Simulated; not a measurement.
# What a trial cell of Cu₃O relaxes into

All numbers below come from DFT PBE, scalar-relativistic, plane waves, PAW.

Cu₃O was placed on the Na3As structure type (P6_3/mmc, No. 194), with O in place of As, Cu in place of Na, at a guessed volume.

The final relaxation ran on this input, with the default PAW datasets:

```yaml
crystal:
  lattice:
    - [4.0680278407, 0.0, 0.0]
    - [-2.0340139203, 3.5230154533, 0.0]
    - [0.0, 0.0, 6.4253237442]
  atoms:
    - { symbol: Cu, position: [0.0, 0.0, 0.25] }
    - { symbol: Cu, position: [0.0, 0.0, 0.75] }
    - { symbol: Cu, position: [0.3333333333, 0.6666666667, 0.5592503524] }
    - { symbol: Cu, position: [0.6666666667, 0.3333333333, 0.0592503524] }
    - { symbol: Cu, position: [0.3333333333, 0.6666666667, 0.9407496476] }
    - { symbol: Cu, position: [0.6666666667, 0.3333333333, 0.4407496476] }
    - { symbol: O, position: [0.3333333333, 0.6666666667, 0.25] }
    - { symbol: O, position: [0.6666666667, 0.3333333333, 0.75] }
basis:
  ecutwfc: 420
kpoints:
  mp_grid: { grid: [12, 12, 6] }
hamiltonian:
  xc: pbe
scf:
  occupations: { method: gaussian, width: 0.1 }
output:
  forces: true
  stress: true
  eigenvalues: true
relax:
  adjacent_minimum: "off"
  f_tol: 0.01
  max_steps: 80
  cell: { stress_tol: 0.05 }
```

Launched as:

```bash
dft run input.yaml --threads 1 --pin off --max-ram 2560MiB --backend cpu --events-out ev --progress --plain --runs-dir out
```

End of the output:

```
SCF converged after 6 iterations
Free energy (F): -40879.764651 eV
Harris-Foulkes:  -40879.764651 eV  (|F-HF|=0.00e0)
Internal energy: -40879.750749 eV  (E = F + TS)
E sigma→0 (E₀):  -40879.757700 eV
Entropy (-TS):   -0.013903 eV (-1.738 meV/atom)
Fermi energy:    13.738592 eV
--- Per-component energies (eV) ---
  E_band       = -2377.298472
  E_kinetic    = 2142.316459
  E_local      = -26635.061114  (includes V_loc(G=0)·N_el)
  E_nonlocal   = 2477.530352
  E_hartree    = 11676.073574
  E_xc         = -675.742624
  E_vxc        = -869.480076  (∫ρ·V_xc dr)
  E_paw        = -10326.530264  (= ΣΔE_a)
  E_vpaw       = -2844.757529  (= ΣTr[D̂ρ^β])
  E_aug_tail   = 0.006444  (compensation charges beyond the density's cutoff)
  E_ewald      = -19538.343575
  E_smearing   = -0.013903  (= −TS)
  E_closure    =  0.000000  (closes the sum)
  Σ components = -40879.764651   (vs F -40879.764651, Δ=0.00e0)
--- Forces (eV/Å), atoms counted from 1 ---
  atom   1  Cu     0.00000000     0.00000000     0.00000000
  atom   2  Cu     0.00000000     0.00000000     0.00000000
  atom   3  Cu     0.00000000     0.00000000    -0.00197702
  atom   4  Cu     0.00000000     0.00000000    -0.00197702
  atom   5  Cu     0.00000000     0.00000000     0.00197702
  atom   6  Cu     0.00000000     0.00000000     0.00197702
  atom   7  O      0.00000000     0.00000000     0.00000000
  atom   8  O      0.00000000     0.00000000     0.00000000
  max |Σ_I F_I| component: 1.85e-17 eV/Å
--- Stress (GPa, compression-positive) ---
       -0.002368       0.000000       0.000000
        0.000000      -0.002368       0.000000
        0.000000       0.000000      -0.003390
  P = ⅓ Tr σ = -0.0027 GPa (-0.027 kbar)
--- Relaxed structure (3 steps of the walk, 3 accepted, 1 SCFs on fresh bases) ---
  F+E_penalty+E_count = -40879.76465131 eV   max|allowed force component| = 1.977e-3 eV/Å   (the final SCF, on the basis selected at the relaxed cell)
  cell:  # Å, volume = 91.9464 Å³
    - [4.065582, 0.000000, 0.000000]
    - [-2.032791, 3.520897, 0.000000]
    - [0.000000, 0.000000, 6.423309]
  atoms:
    - { symbol: Cu, position: [0.000000, 0.000000, 0.250000] }
    - { symbol: Cu, position: [0.000000, 0.000000, 0.750000] }
    - { symbol: Cu, position: [0.333333, 0.666667, 0.559216] }
    - { symbol: Cu, position: [0.666667, 0.333333, 0.059216] }
    - { symbol: Cu, position: [0.333333, 0.666667, 0.940784] }
    - { symbol: Cu, position: [0.666667, 0.333333, 0.440784] }
    - { symbol: O, position: [0.333333, 0.666667, 0.250000] }
    - { symbol: O, position: [0.666667, 0.333333, 0.750000] }
```

Total energies depend on the potentials used, so only differences within one code and one set of settings carry meaning.

The result has space group P6_3/mmc (No. 194). Around Cu on Wyckoff site b (2 atoms of the primitive cell) lie 3 O at 2.35 Å and 6 Cu at 2.65 Å; around Cu on Wyckoff site f (4 atoms of the primitive cell) lie 1 O at 1.99 Å; around O lie 2 Cu at 1.99 Å.

Against the elements it lies at 0.15 eV/atom. The zero of energy is the elements' standard structures at the same level (O₂ as a molecule); no fitted shifts are applied.

For metals, differences of a few meV/atom aren't resolved.

Symmetry constrained the relaxation, so the result can be a saddle point.

Run times: 5 timed runs behind this needed 5.4 s to 3.2 min of wall time each (median 57 s), on one thread (processor not recorded). Among them: PBE single point, 57 s; PBE cell relaxation (2 runs), 2.3 to 3.2 min each. Each time covers all that its run computed. The program was a development build.
